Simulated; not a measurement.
Theory: DFT PBE, scalar-relativistic, plane waves, PAW. Cutoff 420 eV, Γ-centred meshes of about 0.25 Å⁻¹ or finer for metals and 0.3 Å⁻¹ for insulators (2π included), Gaussian smearing. No spin polarisation.

Temperature and zero-point effects are left out.

Two relaxed structures of Cd₃In₃O₂:

A.

```xyz
8
Lattice="3.3423 0.0000 0.0000 -1.6712 2.8945 0.0000 0.0000 0.0000 17.1418" Properties=species:S:1:pos:R:3 pbc="T T T"
Cd    0.0000    1.9297    3.3253
Cd    1.6712    0.9648   13.8165
Cd    0.0000    0.0000    8.5709
In    0.0000    0.0000    0.0000
In    0.0000    1.9297   11.2487
In    1.6712    0.9648    5.8931
O     0.0000    1.9297    1.0984
O     1.6712    0.9648   16.0434
```

B.

```xyz
8
Lattice="3.3759 0.0000 0.0000 -1.6880 2.9236 0.0000 0.0000 0.0000 16.4119" Properties=species:S:1:pos:R:3 pbc="T T T"
Cd    0.0000    0.0000    0.0000
Cd    0.0000    1.9491    2.7836
Cd    1.6880    0.9745   13.6284
In    0.0000    1.9491   11.0401
In    0.0000    0.0000    8.2060
In    1.6880    0.9745    5.3718
O     0.0000    1.9491   15.0275
O     1.6880    0.9745    1.3845
```

Problem. Which is lower in energy, and by how much?

Solution. A is lower, by 121 meV/atom. A has space group P-3m1 (No. 164), 20.7 Å³/atom and no gap on its mesh; B has space group P-3m1 (No. 164), 20.2 Å³/atom and no gap. Counting Cd or In atoms around O (for each partner element, those within 1.25 times its shortest distance or 1.15 times the sum of covalent radii, where it is the nearest in units of that sum or under 1.3), A has O 4 and B has O 6. Both come from trial cells of a structure search.

In P-3m1 at 20.7 Å³/atom, P-3m1 at 20.2 Å³/atom an odd number of electrons in the primitive cell allows no gap without spin; a larger cell or a magnetic state could open one. Trial moments fell under 0.15 μB along the way in P-3m1; another start might hold them. With atoms moved at random, A came back. B had no clear such test and can be a saddle point.

Wall times, where recorded: PBE single point (4 runs, 8 atoms), 7.3 to 8.9 s each on one thread; PBE cell relaxation (2 runs, 8 atoms), 46 to 92 s each on one thread; PBE phonon run, 18 min on 3 threads. They ran on Intel Xeon 6975P-C (Granite Rapids). Launch command of the longest: `dft run input.yaml --threads 3 --pin off --max-ram 7680MiB --backend cpu --events-out ev --progress --plain --runs-dir out`. The times give a sense of scale, and aren't a controlled comparison. The hosts were shared, so the times are rough. The program was a development build.
